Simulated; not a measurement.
The calculation used an electronic-structure code, DFT PBE, scalar-relativistic, plane waves, PAW. All cells share a 420 eV cutoff and Γ-centred k meshes spaced at most about 0.3 Å⁻¹ (about 0.25 or finer for metals, 2π included). No spin polarisation.

Each guess is relaxed in cell and atoms at zero pressure, on a coarse mesh first where it starts far from rest and then on a converged one. The steps can't lower the symmetry of the start, but it can rise. Energies are static (0 K, no zero-point motion).

Two unrelaxed guesses for Lu₄SiF:

Guess 1.

```cif
data_structure
_symmetry_space_group_name_H-M 'P4/mmm'
_symmetry_Int_Tables_number 123
_cell_length_a 3.9665
_cell_length_b 3.9665
_cell_length_c 8.2684
_cell_angle_alpha 90.000
_cell_angle_beta 90.000
_cell_angle_gamma 90.000
_cell_volume 130.09
loop_
_atom_site_label
_atom_site_type_symbol
_atom_site_symmetry_multiplicity
_atom_site_Wyckoff_symbol
_atom_site_fract_x
_atom_site_fract_y
_atom_site_fract_z
_atom_site_occupancy
Lu1 Lu 4 i 0.00000 0.50000 0.25267 1
Si1 Si 1 a 0.00000 0.00000 0.00000 1
F1 F 1 b 0.00000 0.00000 0.50000 1
```

Guess 2.

```cif
data_structure
_symmetry_space_group_name_H-M 'F-43m'
_symmetry_Int_Tables_number 216
_cell_length_a 8.0151
_cell_length_b 8.0151
_cell_length_c 8.0151
_cell_angle_alpha 90.000
_cell_angle_beta 90.000
_cell_angle_gamma 90.000
_cell_volume 514.90
loop_
_atom_site_label
_atom_site_type_symbol
_atom_site_symmetry_multiplicity
_atom_site_Wyckoff_symbol
_atom_site_fract_x
_atom_site_fract_y
_atom_site_fract_z
_atom_site_occupancy
Lu1 Lu 16 e 0.87525 0.37525 0.12475 1
Si1 Si 4 a 0.00000 0.00000 0.00000 1
F1 F 4 c 0.25000 0.25000 0.25000 1
```

Task: Do they relax into the same structure? If not, which is lower?

Result: No. Guess 1 ends lower, by 0.72 eV/atom. Guess 1: P4/mmm at 21.7 Å³/atom → P4/mmm at 24.3 Å³/atom; Guess 2: F-43m at 21.5 Å³/atom → F-43m at 25.9 Å³/atom. Counting Lu or Si atoms around F (for each partner element, those within 1.25 times its shortest distance or 1.15 times the sum of covalent radii, where it is the nearest in units of that sum or under 1.3; the shortest distance is added where it is long for a bond), the end of guess 1 has F 8 from 2.9 Å and the end of guess 2 has F 12 from 3.5 Å. End of guess 1. Conventional cell: a = 4.602 Å, c = 6.888 Å. Around Lu lie 2 Si at 2.86 Å, 2 F at 2.89 Å and 6 Lu at 3.25–3.48 Å; Si has 8 Lu at 2.86 Å and 2 F at 3.44 Å; F is surrounded by 8 Lu at 2.89 Å and 2 Si at 3.44 Å. End of guess 2. Conventional cell: a = 8.535 Å. Lu has 6 Lu at 2.98–3.05 Å, 3 Si at 3.53 Å and 3 F at 3.54 Å; Si has 12 Lu at 3.53 Å and 4 F at 3.70 Å; around F lie 12 Lu at 3.54 Å and 4 Si at 3.70 Å (long contacts).

Ends held by symmetry can be saddle points. Neither end is the lowest form computed: that has space group P-3m1 (No. 164) and lies 0.32 eV/atom below the better end. Some candidate types were left out of the draw beforehand, so a known form may be missing.
